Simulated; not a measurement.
# Two states of GaReSnH

```
CELL_PARAMETERS angstrom
4.14841 0.00000 0.00000
-2.07420 3.59262 0.00000
0.00000 0.00000 4.80385
ATOMIC_POSITIONS crystal
Re 0.00000 0.00000 0.00000
Sn 0.33330 0.66670 0.45210
H 0.66670 0.33330 0.93660
Ga 0.66670 0.33330 0.60060
```

The numbers come from plane-wave PAW DFT: PBEsol, 420 eV, 5×5×4 Γ-centred k points, fermi-dirac occupations (width 0.1 eV). Nothing was relaxed.

State A: Re1 along (1.00, 0.00, 0.00) (spinors with spin-orbit coupling). State B: Re1 along (0.00, 0.00, 1.00) (spinors with spin-orbit coupling).

**Question.** Compare the two self-consistent states.

**Answer.** State B is lower by 2.4 meV an atom at zero smearing; in free energy at this smearing B lies -1.9 meV an atom from A. So small a gap isn't resolved on this mesh where a state is a metal.

| state | free energy (meV/atom) | largest moment in a small sphere (μB) | net moment (μB/cell) | gap on mesh (eV) | pressure (GPa) | largest force (eV/Å) |
| --- | --- | --- | --- | --- | --- | --- |
| A | 1.9 | 1.64 | 2.47 | metal | -3.9 | 2.11 |
| B | 0.0 | 1.63 | 2.47 | metal | -3.9 | 2.10 |

Origin: a known structure type with other elements, at an estimated volume, so it need not be a known compound. Caveats: the k mesh is coarse if the cell is a metal; atoms or cell far from equilibrium; the SCF threshold is loose for a stress.

Time and hardware: of two timed runs behind this (inputs of 4 atoms), the shorter needed 2.2 min of wall time and the longer 3.4 min, on 2 threads (processor not recorded). The program was a development build.
